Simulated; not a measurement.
An input:

```yaml
crystal:
  lattice:
    - [2.5167704602, 0.0, 0.0]
    - [-1.2583852301, 2.179587154, 0.0]
    - [0.0, 0.0, 8.9679576166]
  atoms:
    - { symbol: Cr, position: [1.0, 1.0, 0.0], spin: 1.5 }
    - { symbol: Cr, position: [1.0, 0.0, 0.5], spin: 1.5 }
    - { symbol: Cr, position: [0.3333333333, 0.6666666667, 0.25], spin: 1.5 }
    - { symbol: Cr, position: [0.6666666667, 0.3333333333, 0.75], spin: 1.5 }
hamiltonian:
  xc: blyp
  pseudopotentials:
    kind: paw
    paw:
      Cr: "pseudopotentials/Cr.paw"
basis:
  ecutwfc: 420
  fft_grid_basis: typed
kpoints:
  mp_grid: { grid: [16, 16, 4], shift: [0, 0, 0] }
magnetization:
  spin_polarized: true
scf:
  occupations: { method: fermi_dirac, width: 0.05 }
  lower_state_search: "off"
output:
  stress: true
  write_density: true
  write_potential: true
  elf: true
  volumetric_format: npy
```

Terminal output

```
Engine: dft, x86_64-unknown-linux-gnu
Pseudopotentials: kind: paw
Pseudopotential: Cr, paw, valence charge 14, recommended cutoff 420 eV (normal) 
Functional definition: BLYP
  parameter beta = 0.0042
  parameter a = 0.04918
  parameter b = 0.132
  parameter c = 0.2533
  parameter d = 0.349
  exchange = b88_x(beta = beta)
  correlation = lyp_c(a = a, b = b, c = c, d = d)
Crystal: 4 atoms, lattice volume = 49.194 Å³
Basis set: ecut = 420 eV, 983 PW (Γ), exchange–correlation on 36×36×120 points (8 copies of the dense FFT grid, shifted against one another)
Bands: 38, of which v1, the nominal top of the filled ones, is band 28 counted from 1 (27 counted from 0)
Symmetry: 24 space group operations
Space group: P63/mmc (ITA 194), of the structure as read, at distance tolerance 3.7e-5 Å
Magnetic group: BNS 194.263 (UNI 1493), of the structure as read, at distance tolerance 3.7e-5 Å
k-points: 90 of 1024
Non-local potential: Cr, projectors of the file, l = 0: 3, l = 1: 2, l = 2: 3, l = 3: 1
PAW form: soft (Blöchl's): semilocal exchange-correlation on the pseudo side does not see the compensation charge
PAW frozen core: Cr, regenerated for the run's functional, and the local potential with it (the file was generated under x = pbe(κ = 0.804, μ = 0.2195149727645171), c = pbe(β = 0.06672455060314922))
PAW one-centre angular grid: Cr, 590 points (default); XC on 64 Gauss nodes
Initial density: superposition of atomic densities (chi_scale 0.1, normalization cell)
Starting moments: Σ|m| = 6 μB on 4 of 4 sites
Initial wavefunctions: pseudopotential atomic-orbital guess
Functional: x = b88, c = lyp
SCF iter   1: F=—  HF=-13541.067985 eV  |F-HF|=—  |Δ(HF+E_count)|=         —  Δρ=1.87e-1 (↑1.87e-1 ↓5.02e-2)  dr2=1.85e1  dr2_m=3.37e0  M=2.805 μB ∫|m|=2.808 μB  β_m=0.30  ethr=3.10e-3  ⟨swp⟩=3.3  Hψ=20542  notcnv=0  defer=1
SCF iter   2: F=—  HF=-13537.601627 eV  |F-HF|=—  |Δ(HF+E_count)|=    3.47e0  Δρ=1.05e-1 (↑1.05e-1 ↓3.61e-2)  dr2=4.77e0  dr2_m=1.57e0  M=2.782 μB ∫|m|=2.787 μB  β_m=0.30  ethr=3.10e-3  ⟨swp⟩=2.1  Hψ=13913  notcnv=0  defer=319
SCF iter   3: F=—  HF=-13536.602577 eV  |F-HF|=—  |Δ(HF+E_count)|=   9.99e-1  Δρ=4.70e-2 (↑4.05e-2 ↓4.70e-2)  dr2=9.26e-1  dr2_m=6.74e-1  M=2.837 μB ∫|m|=2.842 μB  β_m=0.30  ethr=3.10e-3  ⟨swp⟩=2.9  Hψ=13348  notcnv=0  defer=317
...
SCF 1 converged in 26 iterations: F = -13536.877288 eV  dr2 = 5.55e-10
SCF converged after 26 iterations
Magnetization: -0.0000 μB (28.0000 up, 28.0000 down)
Absolute magnetization: 0.0000 μB (∫|ρ↑−ρ↓|, with the PAW one-centre terms)
Spin contamination: 0.0000 ħ² per cell (⟨S²⟩ above its minimum at these occupations)
Per-site moments (μB) at R_I (Å): [(-3.8959180787056945e-6, 1.038167814825962), (-3.895918078536543e-6, 1.038167814825962), (-2.137165383508005e-6, 1.038167814825962), (-2.13716538339079e-6, 1.038167814825962)]
Free energy (F): -13536.877288 eV
Harris-Foulkes:  -13536.877288 eV  (|F-HF|=5.11e-10)
Internal energy: -13536.822892 eV  (E = F + TS)
E sigma→0 (E₀):  -13536.850090 eV
Entropy (-TS):   -0.054397 eV (-13.599 meV/atom)
Fermi energy:    18.372066 eV
--- Per-component energies (eV) ---
  E_band       = -614.327838
  E_kinetic    = 1373.348937
  E_local      = -4961.871668  (includes V_loc(G=0)·N_el)
  E_nonlocal   = 317.051617
  E_hartree    = 2158.335551
  E_xc         = -551.127048
  E_vxc        = -701.251802  (∫ρ·V_xc dr)
  E_paw        = -4817.814507  (= ΣΔE_a)
  E_vpaw       = -958.277330  (= ΣTr[D̂ρ^β])
  E_aug_tail   = 0.001483  (compensation charges beyond the density's cutoff)
  E_ewald      = -7054.806419
  E_core_change = 0.059161  (= ΣΔE_core)
  E_smearing   = -0.054397  (= −TS)
  E_closure    = -0.000000  (closes the sum)
  Σ components = -13536.877288   (vs F -13536.877288, Δ=0.00e0)
--- Stress (GPa, compression-positive) ---
       -0.076814       0.000000      -0.000000
        0.000000      -0.076814      -0.000000
       -0.000000      -0.000000       0.154852
  P = ⅓ Tr σ = 0.0004 GPa (0.004 kbar)
--- Band table (eV; the first three rows and the last of 180) ---
  k-point 0 ↑: bands = ["-53.0401", "-52.9920", "-52.9811", "-52.9325", "-24.7570", "-24.4582", "-24.4526", "-24.1455", "-23.9939", "-23.9939", "-23.9694", "-23.9694", "-23.9575", "-23.9575", "-23.9328", "-23.9328", "11.0692", "12.9565", "12.9704", "14.4435", "16.8262", "16.8381", "17.1874", "17.9439", "17.9439", "18.0196", "18.0196", "18.1656", "18.1656", "18.2562", "18.2562", "18.3649", "19.4823", "19.4823", "19.8867", "19.8867", "20.0742", "20.0742"]
  k-point 1 ↑: bands = ["-53.0361", "-53.0077", "-52.9653", "-52.9366", "-24.7343", "-24.5718", "-24.3378", "-24.1694", "-23.9916", "-23.9916", "-23.9763", "-23.9763", "-23.9505", "-23.9505", "-23.9351", "-23.9351", "11.2054", "12.2164", "13.6825", "14.3903", "16.8985", "16.9689", "17.1445", "17.9631", "17.9631", "18.0259", "18.0259", "18.0529", "18.1563", "18.1563", "18.2298", "18.2298", "19.5273", "19.5273", "19.7842", "19.7842", "20.1890", "20.1890"]
  k-point 2 ↑: bands = ["-53.0247", "-53.0247", "-52.9482", "-52.9482", "-24.6695", "-24.6695", "-24.2372", "-24.2372", "-23.9854", "-23.9854", "-23.9854", "-23.9854", "-23.9414", "-23.9414", "-23.9414", "-23.9414", "11.6017", "11.6017", "14.1731", "14.1731", "17.0320", "17.0320", "17.4273", "17.4273", "18.0063", "18.0063", "18.0063", "18.0063", "18.1761", "18.1761", "18.1761", "18.1761", "19.6411", "19.6411", "19.6411", "19.6411", "20.3547", "20.3547"]
  k-point 89 ↓: bands = ["-52.8337", "-52.8337", "-52.8211", "-52.8211", "-24.5908", "-24.5908", "-24.5581", "-24.5581", "-24.4723", "-24.4723", "-24.4345", "-24.4345", "-24.2790", "-24.2790", "-24.2503", "-24.2503", "15.8109", "15.8109", "16.1924", "16.1924", "16.3985", "16.3985", "16.4462", "16.4462", "17.3499", "17.3499", "17.3621", "17.3621", "18.5871", "18.5871", "19.2073", "19.2073", "20.1807", "20.1807", "20.4538", "20.4538", "25.2738", "25.2738"]
```

Run time: the BLYP equation of state behind this (4 atoms in its input) needed 24 s of wall time on 2 threads of Intel Xeon Platinum 8259CL (Skylake/Cascade Lake). The host was shared, and the program was a development build.
